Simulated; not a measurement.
An input:

```yaml
crystal:
  lattice:
    - [14.0, 0.0, 0.0]
    - [0.0, 14.4, 0.0]
    - [0.0, 0.0, 14.8]
  atoms:
    - { symbol: W, position: [0.5, 0.5, 0.5], spin: 2.0 }
  symmetry: { detect: false, time_reversal: true }
hamiltonian:
  xc: r2scan
  pseudopotentials:
    kind: paw
    paw:
      W: "pseudopotentials/W.paw"
basis:
  ecutwfc: 500
  fft_grid_basis: typed
kpoints:
  mp_grid: { grid: [1, 1, 1], shift: [0, 0, 0] }
magnetization:
  spin_polarized: true
scf:
  occupations: { method: fermi_dirac, width: 0.01 }
```

and its output:

```
Engine: dft, aarch64-unknown-linux-gnu
Pseudopotentials: kind: paw
Pseudopotential: W, paw, valence charge 14, recommended cutoff 500 eV (meta_gga) 
Functional definition: r2SCAN
  parameter k0 = 0.174
  parameter k1 = 0.065
  parameter a1 = 4.9479
  exchange = r2scan_x(k0 = k0, k1 = k1, a1 = a1)
  correlation = r2scan_c
Crystal: 1 atoms, lattice volume = 2983.680 Å³
Basis set: ecut = 500 eV, 75747 PW (Γ), exchange–correlation on 432×432×432 points (64 copies of the dense FFT grid, shifted against one another)
Bands: 12, of which v1, the nominal top of the filled ones, is band 7 counted from 1 (6 counted from 0)
Symmetry: 1 space group operations
k-points: 1
Non-local potential: W, projectors of the file, l = 0: 3, l = 1: 2, l = 2: 2, l = 3: 1
PAW form: soft (Blöchl's): semilocal exchange-correlation on the pseudo side does not see the compensation charge
PAW frozen core: W, regenerated for the run's functional (the file was generated under x = pbe(κ = 0.804, μ = 0.2195149727645171), c = pbe(β = 0.06672455060314922))
PAW one-centre angular grid: W, 590 points (default); XC on 160 Gauss nodes
Initial density: superposition of atomic densities (neutral atoms: chi_scale 0, normalization atom)
Starting moments: Σ|m| = 2 μB on 1 of 1 site
Initial wavefunctions: pseudopotential atomic-orbital guess
Functional: x = r2scan, c = r2scan; τ floored in thin density (d = 2e-4 eV/Å³)
iter 1 solved again at ethr=1.34e-4 eV; its pass at ethr=3.10e-3 eV (dr2=1.88e-2 eV) is discarded
SCF iter   1: F=—  HF=-10385.870366 eV  |F-HF|=—  |Δ(HF+E_count)|=         —  Δρ=5.17e-3 (↑4.95e-3 ↓5.17e-3)  dr2=5.72e-3  dr2_τ=9.24e-2  dr2_m=6.98e-1  M=4.000 μB ∫|m|=4.002 μB  β_m=0.30  ethr=1.34e-4  ⟨swp⟩=3.5  Hψ=218  notcnv=0
Mixer restart at iter 1: flushing history
eigensolver tolerance schedule: the retry pair's looser diagonalisation over-reported the residual by 2.29 of it (diagonalisation noise at 0.12 of the residual, at the tolerance the schedule requests for it); recorded, not acted on — ethr = c·dr2/N_el stays at c = 1.0e-1
spin=Collinear: Resta preconditioning applied to the charge; magnetization (m = ρ↑ − ρ↓) channel mixes plain (no charge-response kernel on spin).
SCF iter   2: F=—  HF=-10388.412185 eV  |F-HF|=—  |Δ(HF+E_count)|=         —  Δρ=6.86e-3 (↑6.86e-3 ↓3.63e-3)  dr2=4.35e-1  dr2_τ=2.27e-2  dr2_m=6.27e-1  M=4.000 μB ∫|m|=4.006 μB  β_m=1.00  ethr=4.08e-5  ⟨swp⟩=4.5  Hψ=83  notcnv=0
SCF iter   3: F=—  HF=-10388.369467 eV  |F-HF|=—  |Δ(HF+E_count)|=   4.27e-2  Δρ=1.11e-3 (↑7.42e-4 ↓1.11e-3)  dr2=5.50e-2  dr2_τ=2.52e-3  dr2_m=1.46e-2  M=4.000 μB ∫|m|=4.083 μB  β_m=1.00  ethr=3.57e-4  ⟨swp⟩=4.0  Hψ=75  notcnv=0
...
iteration 17: the least curvature of the free energy that was read at this close is 0.001 (0.096 in the run's own bands): near zero (its residual is 0.004), and the free energy falls along no way that was tried (none was if the reading's last walks met no value under 0.05)
Following a flipped spin beside the converged state, stage 1: an SCF sets out from the point that it leads to. Its free energy F lies at F - F(close) = -4.984e-1 eV
Initial density: handed on by an earlier stage of this run
Starting moments: Σ|m| = 2 μB on 1 of 1 site; this step starts from the density that it was given
Initial wavefunctions: those handed on with the density
SCF iter   1: F=—  HF=-10389.348644 eV  |F-HF|=—  |Δ(HF+E_count)|=         —  Δρ=1.35e-3 (↑1.35e-3 ↓1.41e-4)  dr2=5.56e-2  dr2_τ=6.38e-3  dr2_m=1.44e-2  M=6.000 μB ∫|m|=6.002 μB  ethr=7.14e-6  ⟨swp⟩=8.5  Hψ=396  notcnv=0
spin=Collinear: Resta preconditioning applied to the charge; magnetization (m = ρ↑ − ρ↓) channel mixes plain (no charge-response kernel on spin).
SCF iter   2: F=—  HF=-10389.352830 eV  |F-HF|=—  |Δ(HF+E_count)|=   4.19e-3  Δρ=8.81e-4 (↑8.81e-4 ↓2.68e-4)  dr2=5.37e-2  dr2_τ=3.24e-3  dr2_m=3.54e-3  M=6.000 μB ∫|m|=6.002 μB  ethr=7.14e-6  ⟨swp⟩=9.0  Hψ=301  notcnv=0
SCF iter   3: F=—  HF=-10389.332212 eV  |F-HF|=—  |Δ(HF+E_count)|=   2.06e-2  Δρ=9.16e-5 (↑9.16e-5 ↓3.18e-5)  dr2=2.72e-4  dr2_τ=2.86e-5  dr2_m=7.16e-5  M=6.000 μB ∫|m|=6.002 μB  ethr=7.14e-6  ⟨swp⟩=7.0  Hψ=205  notcnv=0
SCF iter   4: F=—  HF=-10389.332228 eV  |F-HF|=—  |Δ(HF+E_count)|=   1.57e-5  Δρ=3.10e-6 (↑3.10e-6 ↓1.66e-6)  dr2=5.71e-7  dr2_τ=4.31e-8  dr2_m=6.34e-8  M=6.000 μB ∫|m|=6.002 μB  ethr=1.95e-6  ⟨swp⟩=7.0  Hψ=161  notcnv=0
SCF iter   5: F=—  HF=-10389.332228 eV  |F-HF|=—  |Δ(HF+E_count)|=   3.57e-7  Δρ=8.87e-7 (↑8.87e-7 ↓4.90e-8)  dr2=4.45e-8  dr2_τ=1.84e-9  dr2_m=5.33e-9  M=6.000 μB ∫|m|=6.002 μB  ethr=7.14e-10  ⟨swp⟩=2.0  Hψ=73  notcnv=0
SCF iter   6: F=-10389.332228 eV  HF=-10389.332228 eV  |F-HF|=7.39e-9  |Δ(HF+E_count)|=   1.09e-8  Δρ=3.61e-7 (↑3.61e-7 ↓1.25e-7)  dr2=9.39e-9  dr2_τ=6.58e-10  dr2_m=6.22e-10  M=6.000 μB ∫|m|=6.002 μB  ethr=3.18e-10  ⟨swp⟩=1.0  Hψ=69  notcnv=0
SCF iter   7: F=-10389.332228 eV  HF=-10389.332228 eV  |F-HF|=7.47e-9  |Δ(HF+E_count)|=  1.64e-11  Δρ=3.63e-7 (↑3.63e-7 ↓1.27e-7)  dr2=9.49e-9  dr2_τ=6.65e-10  dr2_m=6.27e-10  M=6.000 μB ∫|m|=6.002 μB  ethr=6.71e-11  ⟨swp⟩=1.0  Hψ=77  notcnv=0
SCF 2 converged in 7 iterations: F = -10389.332228 eV  dr2 = 9.49e-9
iteration 17: an SCF from a point of the search for flipped spins (F - F(close) = -0.4984 eV) reached a lower state, with a moment of 6.00 μB
iteration 7: the least curvature of the free energy that was read at this close is 0.616 (0.768 in the run's own bands): not negative
The result is that of the SCF that stage 1 started: 0.60 eV lower in free energy than the state whose close was followed first; 17 iterations were spent on what was left
SCF converged after 7 iterations
Magnetization: 6.0000 μB (10.0000 up, 4.0000 down)
Absolute magnetization: 6.0020 μB (∫|ρ↑−ρ↓|, with the PAW one-centre terms)
Spin contamination: 0.0031 ħ² per cell (⟨S²⟩ above its minimum at these occupations)
Per-site moments (μB) at R_I (Å): [(5.999961209572576, 5.775)]
Free energy (F): -10389.332228 eV
Harris-Foulkes:  -10389.332228 eV  (|F-HF|=7.47e-9)
Internal energy: -10389.332228 eV  (E = F + TS)
E sigma→0 (E₀):  -10389.332228 eV
Fermi energy:    -2.765729 eV
--- Per-component energies (eV) ---
  E_band       = -430.978818
  E_kinetic    = 452.571755
  E_local      = -2949.756576  (includes V_loc(G=0)·N_el)
  E_nonlocal   = 9.662186
  E_hartree    = 1217.950169
  E_xc         = -245.077129
  E_vxc        = -259.575847  (∫ρ·V_xc dr)
  E_paw        = -8596.192937  (= ΣΔE_a)
  E_vpaw       = -136.847958  (= ΣTr[D̂ρ^β])
  E_aug_tail   = -0.000051  (compensation charges beyond the density's cutoff)
  E_vtau       = 17.072743  (kinetic-family band-sum trace: ∫τ·v_τ [+ j·A + Jᵃ·Aᵃ] dr)
  E_ewald      = -277.901696
  E_core_change = -0.587949  (= ΣΔE_core)
  E_smearing   = -0.000000  (= −TS)
  E_closure    = 0.000000  (closes the sum)
  Σ components = -10389.332228   (vs F -10389.332228, Δ=0.00e0)
--- Band table (eV) ---
  k-point 0 ↑: bands = ["-78.7294", "-42.8718", "-42.8718", "-42.8718", "-5.9913", "-4.1734", "-4.1734", "-4.1733", "-4.1733", "-4.1733", "-1.0861", "-1.0853"]
  k-point 0 ↓: bands = ["-76.7808", "-39.9984", "-39.9984", "-39.9984", "-1.3742", "0.2410", "0.4118", "0.4120", "0.4214", "0.4217", "0.4219", "0.6919"]
```

Command:

```sh
dft run input.yaml --threads 4 --pin off --max-ram 8192MiB --backend cpu --events-out ev --progress --plain --runs-dir out
```

On 4 threads of Arm Neoverse V2 (shared host) this took about 1300 s of wall time and 5300 s of CPU time, with 5.8 GiB at the peak.
